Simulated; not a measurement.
Theory: DFT PBE, scalar-relativistic, plane waves, PAW. Settings: cutoff 420 eV, Γ-centred meshes spaced at most about 0.3 Å⁻¹, and about 0.25 Å⁻¹ or finer for metals (2π included), Gaussian smearing. No spin polarisation in the final relaxations.

All energies are static (0 K, no zero-point motion). All come from trial cells, and lower structures may exist.

Problem. Order these relaxed structures of CdS2O2 by energy, lowest first, with the energy over the lowest of them.
A.

```xyz
5
Lattice="3.2842 -3.9240 0.0000 3.2842 3.9240 0.0000 0.0000 0.0000 3.9893" Properties=species:S:1:pos:R:3 pbc="T T T"
Cd    0.0000    0.0000    0.0000
S     3.2842   -0.9501    1.9946
S     3.2842    0.9501    1.9946
O     4.5776    0.0000    0.0000
O     1.9908    0.0000    0.0000
```

B.

```xyz
5
Lattice="-2.2605 2.2605 4.3581 2.2605 -2.2605 4.3581 2.2605 2.2605 -4.3581" Properties=species:S:1:pos:R:3 pbc="T T T"
Cd    0.0000    0.0000    0.0000
S     2.2605    0.0000    2.1791
S     0.0000    2.2605    2.1791
O     0.0000    0.0000    6.6068
O     0.0000    0.0000    2.1095
```

C.

```xyz
5
Lattice="-2.1471 2.1471 3.9129 2.1471 -2.1471 3.9129 2.1471 2.1471 -3.9129" Properties=species:S:1:pos:R:3 pbc="T T T"
Cd    0.0000    0.0000    0.0000
S     0.0000    0.0000    4.8510
S     0.0000    0.0000    2.9747
O     0.0000    2.1471    1.9564
O     2.1471    0.0000    1.9564
```

Solution. B (0 meV/atom), C (151 meV/atom), A (162 meV/atom). Forms: B I4/mmm; C I4/mmm; A Cmmm. C holds S–S pairs (shortest 1.88 Å); A holds S–S pairs (shortest 1.90 Å) (bonds between like non-metal atoms; other contacts aren't counted). Even the lowest lies +0.37 eV/atom against the elements.

The k mesh leaves some 4 meV/atom of noise in the energy of each metallic cell. Weakly bound directions are ill-defined at this level, which has no dispersion term (Cmmm), and this can change margins and order among such cells. A magnetic state wasn't ruled out in cells without spin, among them I4/mmm at 14.4 Å³/atom, Cmmm. Cells relaxed within their symmetry can be saddle points. Some types were kept out of the candidates beforehand, so the set may lack a known form.

Timing: 3 of the runs behind this (PBE cell relaxation; inputs of 5 atoms) took 3.2 to 4.1 min of wall time each, on one thread of Intel Xeon at 2.5 GHz (Skylake/Cascade Lake). Launch command: `dft run input.yaml --threads 1 --pin off --max-ram 2560MiB --backend cpu --events-out ev --progress --plain --runs-dir out`. The hosts were shared, and the program was a development build.
